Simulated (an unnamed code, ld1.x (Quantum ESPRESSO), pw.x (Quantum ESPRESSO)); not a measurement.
## Rh (Z = 45): does the TM potential hold in the solid?

* Element: rhodium
* Generator: ld1.x (Quantum ESPRESSO) 7.5
* Type: norm-conserving Troullier–Martins (Kleinman–Bylander form)
* Functional: PBE
* Relativity: scalar-relativistic
* Frozen core: [Kr]
* Valence charge: 9
* Reference configuration: 4d8 5s1 5p0
* Partial waves: 5p (bound, empty): rc 4.20 bohr; 4d (bound): rc 1.90 bohr; 5s (bound): rc 2.55 bohr
* Local potential: the s channel
* Core correction: none

Atomic tests: cutoffs needed: 50 Ry and 70 Ry (the cutoffs (Ry, on a coarse ladder) from which the occupation-weighted sum of valence levels, in a spherical-Bessel basis at the reference potential, stays within 10 and 1 mRy of its value at 400 Ry); ghost test: no extra level below or beside the all-electron valence levels (p, d, s, f tested) (spherical-Bessel basis up to 400 Ry, 20 bohr box); largest excitation error: -404 meV (all-electron minus pseudo) for 4d6 5s0 5p0, out of 7 test configurations.

Crystal test: bcc Rh in pw.x 7.5, no spin, 15³ k-points, Fermi–Dirac smearing 0.01 Ry, cutoffs 85/340 Ry. The reference is all-electron LAPW (unnamed code) with the same functional, mesh and smearing; V0 and B0 come from Birch–Murnaghan fits to the pressures at five volumes. Errors are pseudo minus all-electron; Δ is the rms difference of the E(V) curves that follow from these fits, minima aligned, over ±6 % about the mean V0. Mesh and smearing are coarse, so the numbers serve the comparison and aren't converged zero-temperature values; the lattice is a test structure that the element need not adopt.

All-electron: a0 = 3.074 Å (V0 = 14.52 Å³/atom), B0 = 228.7 GPa.

**Question.** How far does the potential miss the all-electron equation of state?

**Answer.** mean pressure error (GPa): +17.22. The pressure does not cross zero within the volumes sampled, so no fit is given. The largest radius (4.20 bohr) exceeds half the bond length (2.52 bohr), so the spheres overlap, which is one possible source of error among others. This is a poor potential for the solid.

| V (Å³/atom) | P all-electron (GPa) | P pseudo (GPa) |
| --- | --- | --- |
| 13.809 | 13.17 | 34.64 |
| 14.173 | 5.98 | 25.04 |
| 14.536 | -0.18 | 16.78 |
| 14.899 | -5.45 | 9.67 |
| 15.263 | -9.97 | 3.54 |

**Question.** At the middle volume, how do free energy and pressure move when the wave cutoff is lowered (ecutrho kept at four times it)?

**Answer.**

```json
{"cutoff (Ry)": "38", "shift of F (meV/atom)": "+1763.6", "shift of P (GPa)": "-107.61"}
{"cutoff (Ry)": "51", "shift of F (meV/atom)": "+57.0", "shift of P (GPa)": "-6.23"}
{"cutoff (Ry)": "68", "shift of F (meV/atom)": "+7.9", "shift of P (GPa)": "+0.09"}
```

The run at the middle volume (120 k-points, 7 iterations) took about 19 s on one core of a shared host (Neoverse-V1, 32 threads, 247 GiB, load 16).
